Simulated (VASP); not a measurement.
A run of VASP 6.6.1 is set up as follows.

Contents of INCAR:

```
PREC = Accurate
ENCUT = 520
EDIFF = 1E-6
ISMEAR = 0
SIGMA = 0.05
LREAL = F
LASPH = T
NELM = 80
ALGO = Fast
ISIF = 2
LWAVE = F
LCHARG = F
GGA = PE
NBANDS = 17
```

KPOINTS

```
Automatic mesh
0
Gamma
  4 4 4
```

POSCAR

```
TlBr
1.0
    0.0000000000      3.4517678453      3.4517678453
    3.4517678453      0.0000000000      3.4517678453
    3.4517678453      3.4517678453      0.0000000000
Tl Br
1 1
Direct
    0.0000000000      0.0000000000      0.0000000000
    0.5000000000      0.5000000000      0.5000000000
```

Potentials or basis: VASP PAW PBE potentials, release 64 (Tl_d, Br).

Command:

```bash
$ cat potpaw_PBE.64/Tl_d/POTCAR potpaw_PBE.64/Br/POTCAR > POTCAR
$ mpirun -np 1 vasp_std > vasp.out
```

Problem. Estimate the pressure.

Solution. -0.8 GPa.

Problem. Predict the band gap on the k mesh.

Solution. 2.47 eV, direct.

Caveat: spin-orbit coupling is left out, which as a rule narrows the gap of such compounds by several tenths of an eV. PBE gaps usually lie below the measured ones, often by a third to a half.

The PBE single point behind this (2 atoms in its input) took 5.7 s on one MPI rank of Intel Xeon 6975P-C (Granite Rapids). The host was shared with other jobs, which can slow a run.
